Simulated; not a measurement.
Structure relaxation of TlBr₃

Computed with DFT PBE, scalar-relativistic, plane waves, PAW.

The start puts TlBr₃ on the sites of a reported TmCd3 cell (Cmcm, No. 63), with Tl in place of Tm, Br in place of Cd, at a guessed volume.

Input of the last, converged step (default PAW datasets):

```yaml
crystal:
  lattice:
    - [5.8591436216, -7.467192071, 0.0]
    - [5.8591436216, 7.467192071, 0.0]
    - [0.0, 0.0, 3.7626931534]
  atoms:
    - { symbol: Tl, position: [0.7076690578, 0.2923309422, 0.25] }
    - { symbol: Tl, position: [0.2923309422, 0.7076690578, 0.75] }
    - { symbol: Br, position: [0.1500850745, 0.8499149255, 0.25] }
    - { symbol: Br, position: [0.8499149255, 0.1500850745, 0.75] }
    - { symbol: Br, position: [0.2074895556, 0.4793583828, 0.25] }
    - { symbol: Br, position: [0.7925104444, 0.5206416172, 0.75] }
    - { symbol: Br, position: [0.4793583828, 0.2074895556, 0.75] }
    - { symbol: Br, position: [0.5206416172, 0.7925104444, 0.25] }
basis:
  ecutwfc: 420
kpoints:
  mp_grid: { grid: [4, 4, 8] }
hamiltonian:
  xc: pbe
scf:
  occupations: { method: gaussian, width: 0.02 }
output:
  forces: true
  stress: true
  eigenvalues: true
relax:
  adjacent_minimum: "off"
  f_tol: 0.01
  max_steps: 80
  cell: { stress_tol: 0.05 }
```

Launched as:

```bash
dft run input.yaml --threads 1 --pin off --max-ram 2560MiB --backend cpu --events-out ev --progress --plain --runs-dir out
```

The run took 65 s on 1 thread of Arm Neoverse V1, with other jobs on the host, peak memory 0.68 GiB.

The program printed at the end:

```
SCF converged after 4 iterations
Free energy (F): -39590.475098 eV
Harris-Foulkes:  -39590.475098 eV  (|F-HF|=7.28e-12)
Internal energy: -39590.475098 eV  (E = F + TS)
E sigma→0 (E₀):  -39590.475098 eV
Fermi energy:    1.062417 eV
--- Per-component energies (eV) ---
  E_band       = -375.859667
  E_kinetic    = 1469.117641
  E_local      = -5484.363691  (includes V_loc(G=0)·N_el)
  E_nonlocal   = 1058.489109
  E_hartree    = 2054.811841
  E_xc         = -2035.028903
  E_vxc        = -889.240517  (∫ρ·V_xc dr)
  E_paw        = -33824.427587  (= ΣΔE_a)
  E_vpaw       = -639.486149  (= ΣTr[D̂ρ^β])
  E_aug_tail   = 0.000071  (compensation charges beyond the density's cutoff)
  E_ewald      = -2829.073579
  E_smearing   =  0.000000  (= −TS)
  E_closure    = 0.000000  (closes the sum)
  Σ components = -39590.475098   (vs F -39590.475098, Δ=0.00e0)
--- Forces (eV/Å), atoms counted from 1 ---
  atom   1  Tl     0.00000000     0.00273064     0.00000000
  atom   2  Tl     0.00000000    -0.00273064     0.00000000
  atom   3  Br     0.00000000     0.00099920     0.00000000
  atom   4  Br     0.00000000    -0.00099920     0.00000000
  atom   5  Br     0.00000851     0.00095657     0.00000000
  atom   6  Br    -0.00000851    -0.00095657     0.00000000
  atom   7  Br     0.00000851    -0.00095657     0.00000000
  atom   8  Br    -0.00000851     0.00095657     0.00000000
  max |Σ_I F_I| component: 3.25e-19 eV/Å
--- Stress (GPa, compression-positive) ---
        0.014165       0.000000       0.000000
        0.000000      -0.001053       0.000000
        0.000000       0.000000      -0.021072
  P = ⅓ Tr σ = -0.0027 GPa (-0.027 kbar)
--- Relaxed structure (1 steps of the walk, 1 accepted, 1 SCFs on fresh bases) ---
  F+E_penalty+E_count = -39590.47509764 eV   max|allowed force component| = 2.731e-3 eV/Å   (the final SCF, on the basis selected at the relaxed cell)
  cell:  # Å, volume = 329.2458 Å³
    - [5.859144, -7.467192, 0.0]
    - [5.859144, 7.467192, 0.0]
    - [0.0, 0.0, 3.762693]
  atoms:
    - { symbol: Tl, position: [0.707669, 0.292331, 0.25] }
    - { symbol: Tl, position: [0.292331, 0.707669, 0.75] }
    - { symbol: Br, position: [0.150085, 0.849915, 0.25] }
    - { symbol: Br, position: [0.849915, 0.150085, 0.75] }
    - { symbol: Br, position: [0.207490, 0.479358, 0.25] }
    - { symbol: Br, position: [0.792510, 0.520642, 0.75] }
    - { symbol: Br, position: [0.479358, 0.207490, 0.75] }
    - { symbol: Br, position: [0.520642, 0.792510, 0.25] }
```

Total energies depend on the potentials used, so only differences within one code and one set of settings carry meaning.

The result has space group Cmcm (No. 63). Tl has 6 Br at 2.84 Å; Br on Wyckoff site c (2 atoms of the primitive cell) has 2 Tl at 2.84 Å; around Br on Wyckoff site g (4 atoms of the primitive cell) lie 2 Tl at 2.84 Å.

Against the elements it lies at -0.386 eV/atom. The zero of energy is the elements' standard structures at the same level; no fitted shifts are applied.

No dispersion correction is applied, so the spacing between layers, chains or molecules is poorly fixed, and with it the volume and density. Spin–orbit coupling is left out.

Symmetry constrained the relaxation, so the result can be a saddle point.